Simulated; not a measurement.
Input

```yaml
crystal:
  lattice:
    - [-1.5705688682, 1.4911744856, 1.2236303285]
    - [1.4911744856, -1.5705688682, 1.2236303285]
    - [2.9936115803, 2.9936115803, -1.3690412857]
  atoms:
    - { symbol: Ni, position: [0.9868390227, 0.0131609773, 1.0], spin: 0.662, spin_axis: [0, 0, 1] }
    - { symbol: Ni, position: [0.7631609773, 0.2368390227, 0.5], spin: 0.662, spin_axis: [0, 0, 1] }
hamiltonian:
  xc: pbe
  pseudopotentials:
    kind: paw_fr
    paw:
      Ni: "pseudopotentials/Ni.paw"
basis:
  ecutwfc: 420
  fft_grid_basis: typed
kpoints:
  mp_grid: { grid: [15, 15, 8], shift: [0, 0, 0] }
magnetization:
  noncollinear: true
  spin_orbit: true
scf:
  occupations: { method: fermi_dirac, width: 0.05 }
```

and its output:

```
Engine: dft, x86_64-unknown-linux-gnu
Pseudopotentials: kind: paw_fr
Pseudopotential: Ni, paw_fr, valence charge 18, recommended cutoff 420 eV (normal) 
Functional definition: PBE
  parameter kappa = 0.804
  parameter beta = 0.06672455060314922
  exchange = pbe_x(kappa = kappa, mu = beta*pi^2/3)
  correlation = pbe_c(beta = beta)
Crystal: 2 atoms, lattice volume = 22.098 Å³
Basis set: ecut = 420 eV, 417 PW (Γ)
Bands: 44, of which v1, the nominal top of the filled ones, is band 36 counted from 1 (35 counted from 0)
Symmetry: 2 space group operations + 2 with time reversal
Magnetic group: BNS 15.89 (UNI 96), of the structure as read, at distance tolerance 2.8e-5 Å
k-points: 488 of 1800 (time reversal used)
Projection manifold: j_resolved (fully-relativistic pseudo-atomic orbitals)
Non-local potential: Ni, projectors of the file, l = 0: 3, l = 1: 4, l = 2: 6, l = 3: 2
PAW form: soft (Blöchl's): semilocal exchange-correlation on the pseudo side does not see the compensation charge
PAW one-centre angular grid: Ni, 590 points (default); XC on 64 Gauss nodes
Initial density: superposition of atomic densities (chi_scale 0.1, normalization cell)
Starting moments: Σ|m| = 1.324 μB on 2 of 2 sites
Initial wavefunctions: pseudopotential atomic-orbital guess
Functional: x = pbe(κ = 0.804, μ = 0.2195149727645171), c = pbe(β = 0.06672455060314922)
iter 1 solved again at ethr=5.29e-4 eV; its pass at ethr=3.10e-3 eV (dr2=1.90e-1 eV) is discarded
SCF iter   1: F=—  HF=-11679.909611 eV  |F-HF|=—  |Δ(HF+E_count)|=         —  Δρ=4.21e-2  dr2=1.75e-1  dr2_m=2.87e-2  ethr=5.29e-4  |M|=1.20e0 ∫|m|=1.25e0 μB  |m|>n=0.0e0 m-floor=0.0e0 τ_xc=3.2e-16 mc-row=0.0e0  β_m=1.00  ⟨swp⟩=1.5  Hψ=129923  notcnv=0
SCF iter   2: F=—  HF=-11679.912860 eV  |F-HF|=—  |Δ(HF+E_count)|=   3.25e-3  Δρ=2.03e-2  dr2=3.64e-2  dr2_m=5.82e-3  ethr=4.87e-4  |M|=1.21e0 ∫|m|=1.33e0 μB  |m|>n=0.0e0 m-floor=0.0e0 τ_xc=5.3e-5 mc-row=0.0e0  β_m=1.00  ⟨swp⟩=2.3  Hψ=33352  notcnv=0  defer=16
SCF iter   3: F=—  HF=-11679.913314 eV  |F-HF|=—  |Δ(HF+E_count)|=   4.53e-4  Δρ=1.11e-2  dr2=1.38e-2  dr2_m=9.37e-4  ethr=1.01e-4  |M|=1.22e0 ∫|m|=1.35e0 μB  |m|>n=0.0e0 m-floor=0.0e0 τ_xc=1.1e-4 mc-row=0.0e0  β_m=1.00  ⟨swp⟩=2.0  Hψ=26406  notcnv=0  defer=316
SCF iter   4: F=—  HF=-11679.915200 eV  |F-HF|=—  |Δ(HF+E_count)|=   1.89e-3  Δρ=2.73e-3  dr2=7.75e-4  dr2_m=3.79e-4  ethr=3.84e-5  |M|=1.22e0 ∫|m|=1.37e0 μB  |m|>n=0.0e0 m-floor=0.0e0 τ_xc=1.5e-4 mc-row=0.0e0  β_m=1.00  ⟨swp⟩=2.6  Hψ=37601  notcnv=0  defer=316
SCF iter   5: F=—  HF=-11679.919205 eV  |F-HF|=—  |Δ(HF+E_count)|=   4.01e-3  Δρ=2.39e-3  dr2=1.26e-4  dr2_m=2.92e-4  ethr=2.15e-6  |M|=1.23e0 ∫|m|=1.39e0 μB  |m|>n=0.0e0 m-floor=0.0e0 τ_xc=1.8e-4 mc-row=0.0e0  β_m=1.00  ⟨swp⟩=2.0  Hψ=40854  notcnv=0  defer=317
SCF iter   6: F=—  HF=-11679.922092 eV  |F-HF|=—  |Δ(HF+E_count)|=   2.89e-3  Δρ=1.51e-3  dr2=1.73e-4  dr2_m=1.17e-4  ethr=3.51e-7  |M|=1.24e0 ∫|m|=1.40e0 μB  |m|>n=0.0e0 m-floor=0.0e0 τ_xc=2.1e-4 mc-row=0.0e0  β_m=1.00  ⟨swp⟩=2.0  Hψ=38519  notcnv=0  defer=317
SCF iter   7: F=—  HF=-11679.924118 eV  |F-HF|=—  |Δ(HF+E_count)|=   2.03e-3  Δρ=1.17e-3  dr2=7.50e-5  dr2_m=7.01e-5  ethr=3.51e-7  |M|=1.24e0 ∫|m|=1.41e0 μB  |m|>n=0.0e0 m-floor=0.0e0 τ_xc=2.3e-4 mc-row=0.0e0  β_m=0.30  ⟨swp⟩=2.0  Hψ=38603  notcnv=0  defer=317
Mixer restart at iter 7: flushing history
spin-set hold released at iteration 7 (site moments contracting): the magnetisation degrees of freedom join the quasi-Newton model from the next iteration; the mixer history was flushed
SCF iter   8: F=—  HF=-11679.925541 eV  |F-HF|=—  |Δ(HF+E_count)|=   1.42e-3  Δρ=1.62e-3  dr2=1.20e-5  dr2_m=1.34e-4  ethr=2.08e-7  |M|=1.25e0 ∫|m|=1.41e0 μB  |m|>n=0.0e0 m-floor=0.0e0 τ_xc=2.4e-4 mc-row=0.0e0  β_m=0.63  ⟨swp⟩=2.0  Hψ=37821  notcnv=0  defer=317
SCF iter   9: F=—  HF=-11679.927337 eV  |F-HF|=—  |Δ(HF+E_count)|=   1.80e-3  Δρ=2.70e-3  dr2=8.76e-4  dr2_m=1.81e-4  ethr=3.35e-8  |M|=1.26e0 ∫|m|=1.43e0 μB  |m|>n=0.0e0 m-floor=0.0e0 τ_xc=2.8e-4 mc-row=0.0e0  β_m=0.59  ⟨swp⟩=3.0  Hψ=55540  notcnv=0  defer=317
SCF iter  10: F=—  HF=-11679.927184 eV  |F-HF|=—  |Δ(HF+E_count)|=   1.52e-4  Δρ=1.36e-3  dr2=2.19e-4  dr2_m=5.91e-5  ethr=3.35e-8  |M|=1.26e0 ∫|m|=1.43e0 μB  |m|>n=0.0e0 m-floor=0.0e0 τ_xc=2.9e-4 mc-row=0.0e0  β_m=0.61  ⟨swp⟩=3.0  Hψ=49164  notcnv=0  defer=317
SCF iter  11: F=—  HF=-11679.927183 eV  |F-HF|=—  |Δ(HF+E_count)|=   9.86e-7  Δρ=5.13e-4  dr2=3.11e-5  dr2_m=7.68e-6  ethr=3.35e-8  |M|=1.26e0 ∫|m|=1.44e0 μB  |m|>n=0.0e0 m-floor=0.0e0 τ_xc=3.0e-4 mc-row=0.0e0  β_m=0.81  ⟨swp⟩=2.0  Hψ=38060  notcnv=0  defer=317
SCF iter  12: F=—  HF=-11679.927182 eV  |F-HF|=—  |Δ(HF+E_count)|=   1.59e-6  Δρ=8.61e-5  dr2=8.20e-7  dr2_m=2.38e-7  ethr=3.35e-8  |M|=1.26e0 ∫|m|=1.44e0 μB  |m|>n=0.0e0 m-floor=0.0e0 τ_xc=3.0e-4 mc-row=0.0e0  β_m=0.76  ⟨swp⟩=2.0  Hψ=37536  notcnv=0  defer=317
SCF iter  13: F=-11679.927182 eV  HF=-11679.927182 eV  |F-HF|=1.13e-9  |Δ(HF+E_count)|=   3.35e-8  Δρ=1.03e-5  dr2=6.73e-9  dr2_m=1.58e-8  ethr=2.78e-10  |M|=1.26e0 ∫|m|=1.44e0 μB  |m|>n=0.0e0 m-floor=0.0e0 τ_xc=3.0e-4 mc-row=0.0e0  ⟨swp⟩=2.0  Hψ=64011  notcnv=0
SCF 1 converged in 13 iterations: F = -11679.927182 eV  dr2 = 6.73e-9
SCF converged after 13 iterations
Magnetization: |M| = 1.2618 μB,  M = (-0.0005, -0.0005, +1.2618) μB
Absolute magnetization: 1.4381 μB (∫|m|, with the PAW one-centre terms)
  site 0: m = (-0.0003, -0.0003, +0.6704) μB, |m| = 0.6704 μB  (R = 1.00 Å)
  site 1: m = (-0.0003, -0.0003, +0.6704) μB, |m| = 0.6704 μB  (R = 1.00 Å)
Free energy (F): -11679.927182 eV
Harris-Foulkes:  -11679.927182 eV  (|F-HF|=1.13e-9)
Internal energy: -11679.896328 eV  (E = F + TS)
E sigma→0 (E₀):  -11679.911755 eV
Entropy (-TS):   -0.030854 eV (-15.427 meV/atom)
Fermi energy:    17.831407 eV
--- Per-component energies (eV) ---
  E_band       = -579.614770
  E_kinetic    = 564.100939
  E_local      = -6939.274694  (includes V_loc(G=0)·N_el)
  E_nonlocal   = 1271.556425
  E_hartree    = 2896.764011
  E_xc         = -169.323686
  E_vxc        = -218.323140  (∫ρ·V_xc dr)
  E_paw        = -3260.307307  (= ΣΔE_a)
  E_vpaw       = -1051.194700  (= ΣTr[D̂ρ^β])
  E_aug_tail   = 0.001041  (compensation charges beyond the density's cutoff)
  E_ewald      = -6043.413056
  E_smearing   = -0.030854  (= −TS)
  E_closure    = 0.000000  (closes the sum)
  Σ components = -11679.927182   (vs F -11679.927182, Δ=0.00e0)
```

Command:

```sh
dft run input.yaml --threads 1 --pin off --max-ram 3584MiB --backend cpu --events-out ev --progress --plain --runs-dir out
```

On 1 thread of Intel(R) Xeon(R) Platinum 8259CL CPU @ 2.50GHz (Skylake/Cascade Lake) (shared host) this took about 230 s of wall time and 220 s of CPU time.
